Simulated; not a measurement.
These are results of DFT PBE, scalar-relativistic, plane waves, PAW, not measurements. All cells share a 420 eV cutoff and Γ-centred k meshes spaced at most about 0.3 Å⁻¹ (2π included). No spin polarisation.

All energies are static (0 K, no zero-point motion).

Two forms of Zn3CdS4 were relaxed alike.

A.

Space group I-42m (No. 121). a = 5.568 Å, b = 5.568 Å, c = 11.088 Å, α = 90.00°, β = 90.00°, γ = 90.00°
| atom | site | symmetry | x | y | z |
| --- | --- | --- | --- | --- | --- |
| Zn | 4d | -4.. | 0.0000 | 0.5000 | 0.2500 |
| Zn | 2b | -42m | 0.5000 | 0.5000 | 0.0000 |
| Cd | 2a | -42m | 0.0000 | 0.0000 | 0.0000 |
| S | 8i | ..m | 0.2646 | 0.7354 | 0.1313 |

B.

Space group P-4m2 (No. 115). a = 3.917 Å, b = 3.917 Å, c = 11.216 Å, α = 90.00°, β = 90.00°, γ = 90.00°
```tsv
atom	site	symmetry	x	y	z
Zn	2f	2mm.	0.5000	0.5000	0.7378
Zn	1d	-4m2	0.0000	0.0000	0.5000
Cd	1a	-4m2	0.0000	0.0000	0.0000
S	2g	2mm.	0.5000	0.0000	0.8559
S	2g	2mm.	0.0000	0.5000	0.6188
```

Question: Which is lower in energy, and by how much?

Answer: They are level within the accuracy (3 meV/atom apart, with A the lower in these runs). A has Zn and Cd ordered on zinc blende sites, space group I-42m (No. 121), 21.5 Å³/atom and a gap of 1.68 eV on its mesh; B has Zn and Cd ordered on zinc blende sites, space group P-4m2 (No. 115), 21.5 Å³/atom and a gap of 1.63 eV. Counting S atoms around Cd and Zn (those within 1.25 times the shortest such distance or 1.15 times the sum of covalent radii, 1.27 where that leaves under three), A and B both have Zn 4, Cd 4. Both come from invented guesses. Shaken at random and relaxed again, A came back. Checks on B: phonons real on a 2×2×1 q mesh, imaginary between its points (to 16i cm⁻¹, which can come from the interpolation).

Kohn–Sham gaps at this level usually fall short of measured ones. Cells without such a test can be saddle points.
